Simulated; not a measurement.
# Relaxing an invented ZnCd3Se3S structure

These are results of an electronic-structure code, DFT PBE, scalar-relativistic, plane waves, PAW, not measurements. Cutoff 420 eV, Gaussian smearing, Γ-centred meshes. Cell and atoms relax first on a coarse mesh, the cell is then made exact in the group found at 0.06 to 0.08 Å, and last on a converged mesh; the steps can't lower the symmetry of their start. No spin polarisation.

This trial cell of ZnCd3Se3S was written down by chemical analogy (P3m1, No. 156). Its size is a guess.

```
Zn Cd Se S
1.0
     4.20000    0.00000    0.00000
    -2.10000    3.63731    0.00000
     0.00000    0.00000   13.60000
Zn Cd Se S
1 3 3 1
Direct
  0.66667 0.33333 0.00000
  0.00000 0.00000 0.75000
  0.66667 0.33333 0.50000
  0.00000 0.00000 0.25000
  0.66667 0.33333 0.68750
  0.66667 0.33333 0.18750
  0.00000 0.00000 0.43750
  0.00000 0.00000 0.93750
```

Energies over the elements count from the elements' standard structures at the same level, with no fitted energy shifts.

Question: Describe the relaxed structure.

Answer: The symmetry stays P3m1 (No. 156). The volume per atom grows by 5.0 %, from 26.0 to 27.3 Å³. The shortest distance goes from 2.55 Å (Cd–S, Cd–Se and Zn–Se) to 2.48 Å (Zn–Se). Conventional cell: a = 4.239 Å, c = 14.020 Å. Zn is surrounded by 1 Se at 2.48 Å and 3 S at 2.52 Å; Cd on its first site is surrounded by 1 S at 2.56 Å and 3 Se at 2.65 Å; around Cd on its second site lie 4 Se at 2.65–2.67 Å; Se on its first site has 4 Cd at 2.65–2.67 Å; around S lie 3 Zn at 2.52 Å and 1 Cd at 2.56 Å; 3 more sites not described.

```cif
data_structure
_symmetry_space_group_name_H-M 'P3m1'
_symmetry_Int_Tables_number 156
_cell_length_a 4.2388
_cell_length_b 4.2388
_cell_length_c 14.0197
_cell_angle_alpha 90.000
_cell_angle_beta 90.000
_cell_angle_gamma 120.000
_cell_volume 218.15
loop_
_atom_site_label
_atom_site_type_symbol
_atom_site_symmetry_multiplicity
_atom_site_Wyckoff_symbol
_atom_site_fract_x
_atom_site_fract_y
_atom_site_fract_z
_atom_site_occupancy
Zn1 Zn 1 a 0.00000 0.00000 0.99342 1
Cd1 Cd 1 b 0.33333 0.66667 0.76627 1
Cd2 Cd 1 a 0.00000 0.00000 0.50373 1
Cd3 Cd 1 b 0.33333 0.66667 0.24148 1
Se1 Se 1 a 0.00000 0.00000 0.69393 1
Se2 Se 1 a 0.00000 0.00000 0.17027 1
Se3 Se 1 b 0.33333 0.66667 0.43176 1
S1 S 1 b 0.33333 0.66667 0.94913 1
```

Question: How does it come out in energy, and is it a metal?

Answer: The energy over the elements is −0.622 eV/atom. The gap on the 12×12×4 mesh of the 8-atom cell is 0.53 eV.

The last run used Gaussian smearing of 0.02 eV. Kohn–Sham gaps at this level usually fall short of measured ones. The reference forms of S and Se are held partly by dispersion forces, which this level lacks. A structure relaxed within its symmetry needn't be a true minimum. Another cell of the same search, in R3m, lies 29 meV/atom lower, so this cell isn't the stable form at this level.

Cost: 3 of the runs behind this (PBE cell relaxation; inputs of 8 atoms) took 21 s to 7.3 min of wall time each, on one thread of Intel Xeon Platinum 8259CL (Skylake/Cascade Lake). Launch command: `dft run input.yaml --threads 1 --pin off --max-ram 2560MiB --backend cpu --events-out ev --progress --plain --runs-dir out`. The hosts were shared, so the times are rough. The program was a development build.
